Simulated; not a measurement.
Computed with DFT PBE, scalar-relativistic, plane waves, PAW. Settings: cutoff 420 eV, Γ-centred meshes spaced at most about 0.3 Å⁻¹, and about 0.25 Å⁻¹ or finer for metals (2π included), Gaussian smearing. No spin polarisation.

Each guess is relaxed in cell and atoms at zero pressure, on a coarse mesh first where it starts far from rest and then on a converged one. The steps can't lower the symmetry of the start, but it can rise. Energies are static (0 K, no zero-point motion).

Two unrelaxed guesses for RbIr₃:

A.

Space group Im-3m (No. 229). a = 5.581 Å, b = 5.581 Å, c = 5.581 Å, α = 90.00°, β = 90.00°, γ = 90.00°
| atom | site | symmetry | x | y | z |
| --- | --- | --- | --- | --- | --- |
| Rb | 2a | m-3m | 0.0000 | 0.0000 | 0.0000 |
| Ir | 6b | 4/mm.m | 0.5000 | 0.0000 | 0.0000 |

B.

Space group Pm-3m (No. 221). a = 4.458 Å, b = 4.458 Å, c = 4.458 Å, α = 90.00°, β = 90.00°, γ = 90.00°
| atom | site | symmetry | x | y | z |
| --- | --- | --- | --- | --- | --- |
| Rb | 1b | m-3m | 0.5000 | 0.5000 | 0.5000 |
| Ir | 3d | 4/mm.m | 0.5000 | 0.0000 | 0.0000 |

Question: Do they relax into the same structure? If not, which is lower?

Answer: No. B ends lower, by 0.40 eV/atom. A: Im-3m at 21.7 Å³/atom → Im-3m at 20.0 Å³/atom; B: Pm-3m at 22.2 Å³/atom → Pm-3m (Cu3Au (L1_2) type) at 17.9 Å³/atom. Counting all near atoms (those within 1.25 times the shortest distance at each site), the end of A has Rb 6, Ir 6 and the end of B has Rb 12, Ir 12. End of A. Conventional cell: a = 5.427 Å. Rb is surrounded by 6 Ir at 2.71 Å, 12 Ir at 3.84 Å and 8 Rb at 4.70 Å; Ir is surrounded by 2 Rb at 2.71 Å, 4 Ir at 2.71 Å, 4 Rb at 3.84 Å and 8 Ir at 3.84 Å. End of B. Conventional cell: a = 4.155 Å. Rb has 12 Ir at 2.94 Å and 6 Rb at 4.16 Å; Ir has 4 Rb at 2.94 Å and 8 Ir at 2.94 Å.

Ends held by symmetry can be saddle points. Neither end is the lowest form computed: that has space group P6_3/mmc (No. 194) and lies 0.49 eV/atom below the better end. Even the lowest of the cells shown lies +1.64 eV/atom against the elements. Spin–orbit coupling, which can matter for Ir, is left out. Some candidate types were left out of the draw beforehand, so a known form may be missing.
